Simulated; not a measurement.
Input, command and steps of a relaxation.

```yaml
crystal:
  lattice:
    - [5.067707046, 0.0, 0.0]
    - [-2.533853523, 4.3887630407, 0.0]
    - [0.0, 0.0, 4.1576147503]
  atoms:
    - { symbol: Sn, position: [0.0, 0.0, 0.5] }
    - { symbol: W, position: [0.6666666667, 0.3333333333, 0.293] }
    - { symbol: W, position: [0.3333333333, 0.6666666667, 0.707] }
    - { symbol: "N", position: [0.5, 0.0, 0.0] }
    - { symbol: "N", position: [0.0, 0.5, 0.0] }
    - { symbol: "N", position: [0.5, 0.5, 0.0] }
basis:
  ecutwfc: 420
kpoints:
  mp_grid: { grid: [6, 6, 4] }
hamiltonian:
  xc: pbe
scf:
  occupations: { method: gaussian, width: 0.1 }
  lower_state_search: "off"
output:
  forces: true
  stress: true
  eigenvalues: true
relax:
  adjacent_minimum: "off"
  f_tol: 0.04
  max_steps: 70
  cell: { stress_tol: 0.4 }
```

```bash
dft run input.yaml --threads 1 --pin off --max-ram 2560MiB --backend cpu --events-out ev --progress --plain --runs-dir out
```

Level of theory: DFT PBE, scalar-relativistic, plane waves, PAW.

Of 5 frames 5 are shown, positions in Å and forces in eV/Å; the SCF threshold varies from step to step. Steps run on the plane waves of an earlier cell, with a Pulay correction in the pressure. The basis is chosen afresh for the last frame, the zero of the energies, and at times for earlier ones too; energy and pressure can step there, also at an unchanged geometry. Here that happened at step 5 (-4 meV/atom, 0.3 GPa); frames between the last choice of the basis and such a step carry an error that grows, as the cell changes, to that size.

```xyz
6
Lattice="5.0677 0.0000 0.0000 -2.5339 4.3888 0.0000 0.0000 0.0000 4.1576" Properties=species:S:1:pos:R:3:forces:R:3 pbc="T T T" step=1 free_energy_over_end_meV_per_atom=106.98 pressure_GPa=-4.87
Sn    0.0000    0.0000    2.0788    0.0000    0.0000    0.0000
W     2.5339    1.4629    1.2182    0.0000    0.0000   -3.5314
W     0.0000    2.9258    2.9394    0.0000    0.0000    3.5314
N     2.5339    0.0000    0.0000    0.0000    0.0000    0.0000
N    -1.2669    2.1944    0.0000    0.0000    0.0000    0.0000
N     1.2669    2.1944    0.0000    0.0000    0.0000    0.0000
6
Lattice="5.3209 0.0000 0.0000 -2.6605 4.6081 0.0000 0.0000 0.0000 4.1091" Properties=species:S:1:pos:R:3:forces:R:3 pbc="T T T" step=2 free_energy_over_end_meV_per_atom=12.70 pressure_GPa=-4.77
Sn    0.0000    0.0000    2.0545    0.0000    0.0000    0.0000
W     2.6605    1.5360    1.0633    0.0000    0.0000   -1.2454
W     0.0000    3.0720    3.0457    0.0000    0.0000    1.2454
N     2.6605    0.0000    0.0000    0.0000    0.0000    0.0000
N    -1.3302    2.3040    0.0000    0.0000    0.0000    0.0000
N     1.3302    2.3040    0.0000    0.0000    0.0000    0.0000
6
Lattice="5.2747 0.0000 0.0000 -2.6374 4.5681 0.0000 0.0000 0.0000 4.0937" Properties=species:S:1:pos:R:3:forces:R:3 pbc="T T T" step=3 free_energy_over_end_meV_per_atom=4.97 pressure_GPa=2.11
Sn    0.0000    0.0000    2.0469    0.0000    0.0000    0.0000
W     2.6374    1.5227    1.0326    0.0000    0.0000    0.4181
W     0.0000    3.0454    3.0611    0.0000    0.0000   -0.4181
N     2.6374    0.0000    0.0000    0.0000    0.0000    0.0000
N    -1.3187    2.2840    0.0000    0.0000    0.0000    0.0000
N     1.3187    2.2840    0.0000    0.0000    0.0000    0.0000
6
Lattice="5.2888 0.0000 0.0000 -2.6444 4.5803 0.0000 0.0000 0.0000 4.1439" Properties=species:S:1:pos:R:3:forces:R:3 pbc="T T T" step=4 free_energy_over_end_meV_per_atom=3.99 pressure_GPa=-0.04
Sn    0.0000    0.0000    2.0720    0.0000    0.0000    0.0000
W     2.6444    1.5268    1.0371    0.0000    0.0000    0.0122
W     0.0000    3.0535    3.1068    0.0000    0.0000   -0.0122
N     2.6444    0.0000    0.0000    0.0000    0.0000    0.0000
N    -1.3222    2.2901    0.0000    0.0000    0.0000    0.0000
N     1.3222    2.2901    0.0000    0.0000    0.0000    0.0000
6
Lattice="5.2888 0.0000 0.0000 -2.6444 4.5803 0.0000 0.0000 0.0000 4.1439" Properties=species:S:1:pos:R:3:forces:R:3 pbc="T T T" step=5 free_energy_over_end_meV_per_atom=0.00 pressure_GPa=0.28
Sn    0.0000    0.0000    2.0720    0.0000    0.0000    0.0000
W     2.6444    1.5268    1.0371    0.0000    0.0000    0.0132
W     0.0000    3.0535    3.1068    0.0000    0.0000   -0.0132
N     2.6444    0.0000    0.0000    0.0000    0.0000    0.0000
N    -1.3222    2.2901    0.0000    0.0000    0.0000    0.0000
N     1.3222    2.2901    0.0000    0.0000    0.0000    0.0000
```

The start puts this composition into another compound's structure type, which needn't suit it. At the end the space group is P-3m1 (tolerance 0.05 Å).

It took 26 s on 1 thread of Arm Neoverse V1 (shared host), peak memory 0.4 GiB.

The k mesh is coarse. Spin–orbit coupling is left out, which can shift energies with elements as heavy as these. Spin polarisation was left out, and a magnetic state may lie lower.